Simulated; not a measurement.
## Kick test of a cell of Ta2C

The cell was reached from a generator's guess, though it ends in a space group that the Crystallography Open Database lists for this formula.

Level of theory: DFT PBE, scalar-relativistic, plane waves, PAW. Plane waves to 420 eV, a k mesh through Γ of 18×18×10 on the computed 3-atom cell and Gaussian smearing (0.10 eV); no spin polarisation.

The cell below (3 atoms, space group P-3m1 (No. 164)) is relaxed within its symmetry.

```
Ta C
1.0
     3.12190    0.00000    0.00000
    -1.56095    2.70365    0.00000
     0.00000    0.00000    4.96187
Ta C
2 1
Direct
  0.33333 0.66667 0.74727
  0.66667 0.33333 0.25273
  0.00000 0.00000 0.00000
```

For the test a repeat of it with 6 atoms (edges 3.12, 4.96, 5.41 Å) was strained at random (σ = 1.5 % a component), the atoms were moved at random (σ = 0.15 Å), and all was relaxed again on a coarse 8×4×4 mesh (in the run’s order of axes) with 0.20 eV smearing, with no symmetry imposed.

Spin–orbit coupling, which can matter for Ta, is left out.

Question: Does it come back?

Answer: It returns, within 1 meV/atom of the unmoved cell on that mesh and with the same symmetry when read at 0.1 Å. No instability shows in this cell; modes of other wave vectors, which need another repeat, aren't tested.

Wall-clock times, where recorded: PBE single point (6 atoms), 10 s; PBE cell relaxation (2 runs, 3 to 6 atoms), 86 s to 1.8 min each. They ran on one thread of Intel Xeon at 2.7 GHz. The times give a sense of scale, and aren't a controlled comparison. The hosts were shared, and the program was a development build.
